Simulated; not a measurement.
This Cd4TeSe3 structure is the end of a relaxation. The cell was found from a structure generator's guess, not taken from experiment.

Theory: DFT PBE, scalar-relativistic, plane waves, PAW. Cutoff 420 eV, Γ-centred mesh, Gaussian smearing, no spin polarisation.

```xyz
8
Lattice="6.3023 0.0000 0.0000 0.0000 6.3023 0.0000 0.0000 0.0000 6.3023" Properties=species:S:1:pos:R:3 pbc="T T T"
Cd    4.6738    4.6738    1.6286
Cd    4.6738    1.6286    4.6738
Cd    1.6286    4.6738    4.6738
Cd    1.6286    1.6286    1.6286
Te    0.0000    0.0000    0.0000
Se    0.0000    3.1512    3.1512
Se    3.1512    0.0000    3.1512
Se    3.1512    3.1512    0.0000
```

The zero of energy is the elements' standard structures at the same level; no fitted shifts are applied.

(1) Find its symmetry and describe it.

(2) How far does it lie from the elements in energy?

(3) Is it a metal?

Answers

(1) P-43m (No. 215), with Te and Se ordered on zinc blende sites. Conventional cell: a = 6.302 Å. Cd is surrounded by 3 Se at 2.70 Å and 1 Te at 2.82 Å; Te has 4 Cd at 2.82 Å; Se is surrounded by 4 Cd at 2.70 Å.

(2) −0.580 eV/atom. A negative formation energy is needed for stability but isn't enough: competing phases decide.

(3) No, the gap on the 6×6×6 mesh is 0.43 eV.

The last run used a 6×6×6 mesh for its 8-atom cell and Gaussian smearing of 0.02 eV. Spin–orbit coupling, which can matter for Te, is left out. Kohn–Sham gaps at this level usually fall short of measured ones. The missing spin–orbit coupling can work the other way here. The reference forms of Se and Te are held partly by dispersion forces, which this level lacks. Symmetry constrained the relaxation, so the result can be a saddle point.

Wall times with 8 atoms in the input, where recorded: PBE single point, 32 s; PBE cell relaxation (2 runs), 2.8 to 6 min each. They ran on one thread of Intel Xeon at 2.5 GHz (Skylake/Cascade Lake). Launch command: `dft run input.yaml --threads 1 --pin off --max-ram 2560MiB --backend cpu --events-out ev --progress --plain --runs-dir out`. This isn't a like-for-like benchmark. The hosts were shared with other jobs. The program was a development build.
